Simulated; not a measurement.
input.yaml

```yaml
crystal:
  lattice:
    - [2.4781031213, 0.0, 0.0]
    - [-1.2390515606, 2.1461002563, 0.0]
    - [0.0, 0.0, 3.9926968883]
  atoms:
    - { symbol: Co, position: [0.3333333333, 0.6666666667, 0.25] }
    - { symbol: Co, position: [0.6666666667, 0.3333333333, 0.75] }
hamiltonian:
  xc: rpbe
  pseudopotentials:
    kind: paw
    paw:
      Co: "pseudopotentials/Co.paw"
basis:
  ecutwfc: 420
  fft_grid_basis: typed
kpoints:
  mp_grid: { grid: [24, 24, 13], shift: [0, 0, 0] }
magnetization:
  spin_polarized: false
scf:
  occupations: { method: fermi_dirac, width: 0.1 }
output:
  stress: true
```

Terminal output

```
Engine: dft, x86_64-unknown-linux-gnu
Pseudopotentials: kind: paw
Pseudopotential: Co, paw, valence charge 17, recommended cutoff 420 eV (normal) 
Functional definition: RPBE
  parameter kappa = 0.804
  parameter beta = 0.06672455060314922
  exchange = rpbe_x(kappa = kappa, mu = beta*pi^2/3)
  correlation = pbe_c(beta = beta)
Crystal: 2 atoms, lattice volume = 21.234 Å³
Basis set: ecut = 420 eV, 391 PW (Γ)
Bands: 21, of which v1, the nominal top of the filled ones, is band 17 counted from 1 (16 counted from 0)
Symmetry: 24 space group operations
Space group: P63/mmc (ITA 194), of the structure as read, at distance tolerance 2.8e-5 Å
k-points: 427 of 7488
Non-local potential: Co, projectors of the file, l = 0: 3, l = 1: 2, l = 2: 3, l = 3: 1
PAW form: soft (Blöchl's): semilocal exchange-correlation on the pseudo side does not see the compensation charge
PAW frozen core: Co, regenerated for the run's functional, and the local potential with it (the file was generated under x = pbe(κ = 0.804, μ = 0.2195149727645171), c = pbe(β = 0.06672455060314922))
PAW one-centre angular grid: Co, 590 points (default); XC on 64 Gauss nodes
Initial density: superposition of atomic densities (neutral atoms: chi_scale 0, normalization atom), corrected by the library's trained network
Initial wavefunctions: pseudopotential atomic-orbital guess
Functional: x = rpbe, c = pbe(β = 0.06672455060314922)
SCF iter   1: F=—  HF=-10261.654860 eV  |F-HF|=—  |Δ(HF+E_count)|=         —  Δρ=6.88e-3  dr2=3.47e-3  ethr=1.77e-3  ⟨swp⟩=4.3  Hψ=32826  notcnv=0
SCF iter   2: F=—  HF=-10261.655571 eV  |F-HF|=—  |Δ(HF+E_count)|=   7.11e-4  Δρ=2.91e-3  dr2=5.00e-4  ethr=1.02e-5  ⟨swp⟩=2.4  Hψ=18361  notcnv=0
SCF iter   3: F=—  HF=-10261.655863 eV  |F-HF|=—  |Δ(HF+E_count)|=   2.92e-4  Δρ=7.35e-4  dr2=3.51e-5  ethr=1.47e-6  ⟨swp⟩=2.6  Hψ=13814  notcnv=0
SCF iter   4: F=—  HF=-10261.655881 eV  |F-HF|=—  |Δ(HF+E_count)|=   1.84e-5  Δρ=1.22e-4  dr2=7.76e-7  ethr=1.03e-7  ⟨swp⟩=2.3  Hψ=14161  notcnv=0
SCF iter   5: F=—  HF=-10261.655881 eV  |F-HF|=—  |Δ(HF+E_count)|=   1.51e-7  Δρ=4.11e-5  dr2=1.12e-7  ethr=2.28e-9  ⟨swp⟩=2.2  Hψ=15585  notcnv=0
SCF iter   6: F=-10261.655881 eV  HF=-10261.655881 eV  |F-HF|=6.57e-10  |Δ(HF+E_count)|=   2.26e-8  Δρ=6.86e-6  dr2=3.13e-9  ethr=2.94e-10  ⟨swp⟩=4.0  Hψ=31327  notcnv=0
SCF 1 converged in 6 iterations: F = -10261.655881 eV  dr2 = 3.13e-9
SCF converged after 6 iterations
Free energy (F): -10261.655881 eV
Harris-Foulkes:  -10261.655881 eV  (|F-HF|=6.57e-10)
Internal energy: -10261.472258 eV  (E = F + TS)
E sigma→0 (E₀):  -10261.564070 eV
Entropy (-TS):   -0.183623 eV (-91.811 meV/atom)
Fermi energy:    19.250960 eV
--- Per-component energies (eV) ---
  E_band       = -470.112865
  E_kinetic    = 909.097688
  E_local      = -5599.990997  (includes V_loc(G=0)·N_el)
  E_nonlocal   = 904.288507
  E_hartree    = 2350.769175
  E_xc         = -318.989278
  E_vxc        = -411.091756  (∫ρ·V_xc dr)
  E_paw        = -3038.200568  (= ΣΔE_a)
  E_vpaw       = -973.958658  (= ΣTr[D̂ρ^β])
  E_aug_tail   = 0.000184  (compensation charges beyond the density's cutoff)
  E_ewald      = -5468.354330
  E_core_change = -0.092639  (= ΣΔE_core)
  E_smearing   = -0.183623  (= −TS)
  E_closure    = -0.000000  (closes the sum)
  Σ components = -10261.655881   (vs F -10261.655881, Δ=0.00e0)
--- Stress (GPa, compression-positive) ---
       -0.018729       0.000000      -0.000000
        0.000000      -0.018729      -0.000000
       -0.000000      -0.000000      -0.058034
  P = ⅓ Tr σ = -0.0318 GPa (-0.318 kbar)
```

Time and hardware: a run of the RPBE equation of state behind this (2 atoms in its input) needed 4.1 s of wall time on 4 threads (processor not recorded). The program was a development build.
